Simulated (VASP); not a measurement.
Write the native input for VASP 6.6.1 that does the following.

| Property | Result |
| --- | --- |
| Task | single point |
| Functional | PBE |
| Potentials or basis | VASP PAW PBE potentials, release 64 (Al, N) |
| Cutoff | 520 eV |
| k mesh | 3 × 2 × 1 |
| Occupations | fermi-dirac, width 0.05 eV |
| Spin | no spin polarisation |
| Dipole correction | no |
| Further INCAR settings | LREAL = Auto; ALGO = Fast; EDIFF = 1e-06; NBANDS = 48 |

The structure of Al9N lies in POSCAR:

```
Al9N
1.0
    5.7275650000      0.0000000000      0.0000000000
    4.2956740000      7.4403250000      0.0000000000
    0.0000000000      0.0000000000     17.6765370000
Al N
18 2
Direct
    0.1666684695      0.1111107378      0.0565721668
    0.6666715249      0.1111107378      0.0565721668
    0.1666708227      0.4444429511      0.0565721668
    0.6666738781      0.4444429511      0.0565721668
    0.1666731759      0.7777751644      0.0565721668
    0.6666762313      0.7777751644      0.0565721668
   -0.1757757601      0.2122756734      0.1937483569
    0.3364879185      0.2266567657      0.1902578542
   -0.1692354406      0.5490889175      0.1908462048
    0.3399791864      0.5532419619      0.1939293879
   -0.1945322270      0.8977161616      0.1936069265
    0.3359197608      0.8873805916      0.1973237179
    0.0094567794      0.0027552560      0.3270889541
    0.4951569031      0.0178218021      0.3284636578
    0.0082262114      0.3215988549      0.3270267247
    0.5388969127      0.3152550460      0.3288879490
    0.0093597282      0.6664359420      0.3247129231
    0.4976546274      0.6729679147      0.3208886446
    0.3124698632      0.3124325886      0.5527496704
    0.3728438089      0.1734332842      0.5644544517
```

The cell was built by a generator and needn't be a form met in nature.

The input as run:

INCAR

```
PREC = Accurate
ENCUT = 520
EDIFF = 1E-6
ISMEAR = -1
SIGMA = 0.05
LREAL = Auto
LASPH = T
NELM = 100
ALGO = Fast
ISIF = 2
LWAVE = F
LCHARG = F
GGA = PE
NBANDS = 48
```

KPOINTS

```
regular mesh
0
Gamma
  3 2 1
```

Potentials or basis: VASP PAW PBE potentials, release 64 (Al, N).

Command:

```sh
$ cat potpaw_PBE.64/Al/POTCAR potpaw_PBE.64/N/POTCAR > POTCAR
$ mpirun -np 1 vasp_std > vasp.out
```

It gave:

```json
{"Largest force": "4.936 eV/Å", "Band gap on the k mesh": "none (metal or under the smearing width)"}
```

Caveat: the k mesh is coarse (spacing up to 0.42 Å⁻¹), so the values aren't converged; the standard files for N, O and F lose accuracy on very short bonds.

Wall time 5.8 min on 1 thread of AMD EPYC 7R43 64-Core Processor (Zen 3), with other jobs on the host, peak memory 0.77 GiB.
